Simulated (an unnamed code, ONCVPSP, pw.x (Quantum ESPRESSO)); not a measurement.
## Equation-of-state test of one ONCV potential (Li)

* Element: Li
* Generator: ONCVPSP 4.0.1.1 (patched build)
* Type: optimised norm-conserving Vanderbilt (ONCV)
* Functional: LDA (Perdew-Wang 92)
* Relativity: scalar-relativistic
* Frozen core: [He]
* Valence charge: 1
* Reference configuration: 2s0.75 2p0.25
* Partial waves: 2s: rc 2.60 bohr, ncon 4, nbas 9, qcut 3.1 1/bohr, local; 2p: rc 4.00 bohr, ncon 3, nbas 7, qcut 3.6 1/bohr, 2 projectors, debl 1 Ha
* Local potential: the s channel
* Core correction: Teter function fitted to the true core (icmod 2), fcfact 0.2

Atomic tests: cutoffs needed: 2.3 Ha and 3.6 Ha (the cutoffs (Ha) at which the residual kinetic energy of the hardest occupied pseudo-wave falls to 1 and 0.1 mHa per electron); ghost test: no bound ghost flagged; no localised positive-energy state flagged; largest excitation error: +1.6 meV (all-electron minus pseudo) for 2s0.5 2p0, out of 3 test configurations.

Crystal test: fcc Li in pw.x 7.5, no spin, 13³ k-points, Fermi–Dirac smearing 0.01 Ry, cutoffs 50/200 Ry. The reference is all-electron LAPW (unnamed code) with the same functional, mesh and smearing; V0 and B0 come from Birch–Murnaghan fits to the pressures at five volumes. Errors are pseudo minus all-electron; Δ is the rms difference of the E(V) curves that follow from these fits, minima aligned, over ±6 % about the mean V0. Mesh and smearing are coarse, so the numbers serve the comparison and aren't converged zero-temperature values; the lattice is a test structure that the element need not adopt.

| V (Å³/atom) | P all-electron (GPa) | P pseudo (GPa) |
| --- | --- | --- |
| 18.111 | 0.78 | 0.16 |
| 18.587 | 0.35 | -0.21 |
| 19.064 | -0.04 | -0.55 |
| 19.541 | -0.39 | -0.85 |
| 20.017 | -0.70 | -1.12 |

All-electron: a0 = 4.237 Å (V0 = 19.01 Å³/atom), B0 = 14.9 GPa.

Pseudopotential: mean pressure error (GPa): -0.51; a0 (Å): 4.184; a0 error (%): -1.24; B0 error (%): -2.7; Δ (meV/atom): 2.3. The largest radius (4.00 bohr) exceeds half the bond length (2.83 bohr), so the spheres overlap, which is one possible source of error among others. This is a poor potential for the solid.

**Question.** At the middle volume, how do free energy and pressure move when the wave cutoff is lowered (ecutrho kept at four times it)?

**Answer.**

```tsv
cutoff (Ry)	shift of F (meV/atom)	shift of P (GPa)
22	+0.1	+0.00
30	+0.0	+0.00
40	+0.0	-0.00
```

The run at the middle volume (84 k-points, 5 iterations) took about 5.6 s on one core of a shared host (Neoverse-N1, 64 threads, 124 GiB, load 57).
